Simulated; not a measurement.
Trial structures of Sr₂NbO₂: starts and ends

The calculation used an electronic-structure code, DFT PBE, scalar-relativistic, plane waves, PAW. All cells share a 420 eV cutoff and Γ-centred k meshes spaced at most about 0.3 Å⁻¹ (about 0.25 or finer for metals, 2π included). Collinear spin in cells that started with moments and kept them past the coarse steps, no spin elsewhere.

Each guess was relaxed in cell and atoms at zero pressure, within the symmetry of its start. Temperature and zero-point effects are left out. Coordination counts O atoms around Nb and Sr (those within 1.25 times the shortest such distance or 1.15 times the sum of covalent radii, 1.27 where that leaves under three; the shortest distance is added where it exceeds 1.18 times the sum of covalent radii).

```csv
guess,made from,start group,V start (Å³/atom),end group,V end (Å³/atom),coordination at the end,gap on mesh (eV),largest moment (μB),E over the lowest end (meV/atom)
1,Lu2InNi2 type,Cmmm,19.4,Cmmm,22.5,"Sr 4, Nb 2",0,-,0
2,Ba2SrN2 type,P-3m1,21.5,P-3m1,19.9,"Sr 3, Nb 6",0,0.8,348
3,Cs2PtC2 type,P-3m1,18.7,P-3m1,25.5,"Sr 3, Nb 2",0,-,68
4,random cell,I4/mmm,18.1,I4/mmm,19.4,"Sr 2, Nb 4",0,-,650
5,SmAl2Si2 type,P-3m1,21.9,?,?,?,?,?,?
```

Guess 5 as it starts:

```xyz
5
Lattice="4.2916 0.0000 0.0000 -2.1458 3.7166 0.0000 0.0000 0.0000 6.8663" Properties=species:S:1:pos:R:3 pbc="T T T"
Sr    0.0000    2.4778    4.4068
Sr    2.1458    1.2389    2.4595
Nb    0.0000    0.0000    0.0000
O     0.0000    2.4778    1.8148
O     2.1458    1.2389    5.0516
```

Question: Fill in the missing row: what does this guess relax into, and where does it rank?

Answer: It ends in space group P-3m1 (No. 164), with a = 4.027 Å, c = 9.449 Å, 26.5 Å³/atom and no gap, with moments up to 3.4 μB. It lies 0.81 eV/atom over the lowest end, above guess 4 and so the highest of the set. Counting O atoms around Nb and Sr, this end has Sr 4, Nb 6 from 4.3 Å and the lowest (guess 1) has Sr 4, Nb 2.

```cif
data_structure
_symmetry_space_group_name_H-M 'P 1'
_symmetry_Int_Tables_number 1
_cell_length_a 4.0275
_cell_length_b 4.0275
_cell_length_c 9.4487
_cell_angle_alpha 90.000
_cell_angle_beta 90.000
_cell_angle_gamma 120.000
_cell_volume 132.73
loop_
_atom_site_label
_atom_site_type_symbol
_atom_site_fract_x
_atom_site_fract_y
_atom_site_fract_z
_atom_site_occupancy
Sr1 Sr 0.33333 0.66667 0.64618 1
Sr2 Sr 0.66667 0.33333 0.35382 1
Nb1 Nb 0.00000 0.00000 0.00000 1
O1 O 0.33333 0.66667 0.37906 1
O2 O 0.66667 0.33333 0.62094 1
```

Energies over the elements count from the elements' standard structures at the same level (O₂ as a molecule), with no fitted energy shifts.

Question: Is the lowest end bound against the elements?

Answer: Yes: its formation energy is −1.74 eV/atom. Whether it is stable depends on the other phases of the system, which aren't compared here.

In Cmmm, P-3m1 at 25.5 Å³/atom, I4/mmm an odd number of electrons in the primitive cell allows no gap without spin; a larger cell or a magnetic state could open one. A magnetic state wasn't ruled out in cells without spin, among them Cmmm, I4/mmm. The magnetic state reached may not be the lowest. Cells relaxed within their symmetry can be saddle points. A lower structure may well exist outside this small set. Some structure types and database cells were kept out of the candidates from the start, so a known form may be missing.

Cost: 5 of the runs behind this (PBE cell relaxation; inputs of 5 atoms) needed 1.9 to 8 min of wall time each (median 2 min), on one thread of Intel Xeon Platinum 8259CL (Skylake/Cascade Lake). Launch command: `dft run input.yaml --threads 1 --pin off --max-ram 2560MiB --backend cpu --events-out ev --progress --plain --runs-dir out`. The hosts were shared, and the program was a development build.
